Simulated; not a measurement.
Method: DFT PBE, scalar-relativistic, plane waves, PAW. Settings: cutoff 420 eV, Γ-centred meshes spaced at most about 0.3 Å⁻¹, and about 0.25 Å⁻¹ or finer for metals (2π included), Gaussian smearing. No spin polarisation.

Each guess is relaxed in cell and atoms at zero pressure, on a coarse mesh first where it starts far from rest and then on a converged one. The steps can't lower the symmetry of the start, but it can rise. Energies are static (0 K, no zero-point motion).

Two unrelaxed guesses for Ta3TiN4:

A. (collinear spin from parallel moments)

```xyz
8
Lattice="4.7278 0.0000 0.0000 0.0000 4.7278 0.0000 0.0000 0.0000 4.7278" Properties=species:S:1:pos:R:3 pbc="T T T"
Ti    0.0000    0.0000    0.0000
Ta    0.0000    2.3639    2.3639
Ta    2.3639    2.3639    0.0000
Ta    2.3639    0.0000    2.3639
N     2.3639    0.0000    0.0000
N     0.0000    0.0000    2.3639
N     2.3639    2.3639    2.3639
N     0.0000    2.3639    0.0000
```

B. (collinear spin from parallel moments)

```xyz
8
Lattice="4.7278 0.0000 0.0000 0.0000 4.7278 0.0000 0.0000 0.0000 4.7278" Properties=species:S:1:pos:R:3 pbc="T T T"
Ti    2.3639    2.3639    2.3639
Ta    2.3639    0.0000    0.0000
Ta    0.0000    0.0000    2.3639
Ta    0.0000    2.3639    0.0000
N     0.0000    2.3639    2.3639
N     2.3639    2.3639    0.0000
N     0.0000    0.0000    0.0000
N     2.3639    0.0000    2.3639
```

Question: Which guess leads to the lower structure, and by how much?

Answer: Both fall into one structure. A: Pm-3m at 13.2 Å³/atom → Pm-3m at 10.5 Å³/atom; B: Pm-3m at 13.2 Å³/atom → Pm-3m at 10.5 Å³/atom. Conventional cell: a = 4.380 Å. Ti is surrounded by 6 N at 2.19 Å and 12 Ta at 3.10 Å; around Ta lie 6 N at 2.19 Å, 4 Ti at 3.10 Å and 8 Ta at 3.10 Å; N on a site of symmetry 4/mmm is surrounded by 2 Ti at 2.19 Å and 4 Ta at 2.19 Å; N on a site of symmetry m-3m has 6 Ta at 2.19 Å.

```cif
data_structure
_symmetry_space_group_name_H-M 'Pm-3m'
_symmetry_Int_Tables_number 221
_cell_length_a 4.3801
_cell_length_b 4.3801
_cell_length_c 4.3801
_cell_angle_alpha 90.000
_cell_angle_beta 90.000
_cell_angle_gamma 90.000
_cell_volume 84.04
loop_
_atom_site_label
_atom_site_type_symbol
_atom_site_symmetry_multiplicity
_atom_site_Wyckoff_symbol
_atom_site_fract_x
_atom_site_fract_y
_atom_site_fract_z
_atom_site_occupancy
Ti1 Ti 1 a 0.00000 0.00000 0.00000 1
Ta1 Ta 3 c 0.00000 0.50000 0.50000 1
N1 N 3 d 0.50000 0.00000 0.00000 1
N2 N 1 b 0.50000 0.50000 0.50000 1
```

Ends held by symmetry can be saddle points. This end isn't the lowest form computed: that has Ti and Ta ordered on tungsten carbide sites, space group P-6m2 (No. 187) and lies 122 meV/atom below it. Spin–orbit coupling, which can matter for Ta, is left out. Some structure types and database cells were kept out of the candidates from the start, so a known form may be missing.
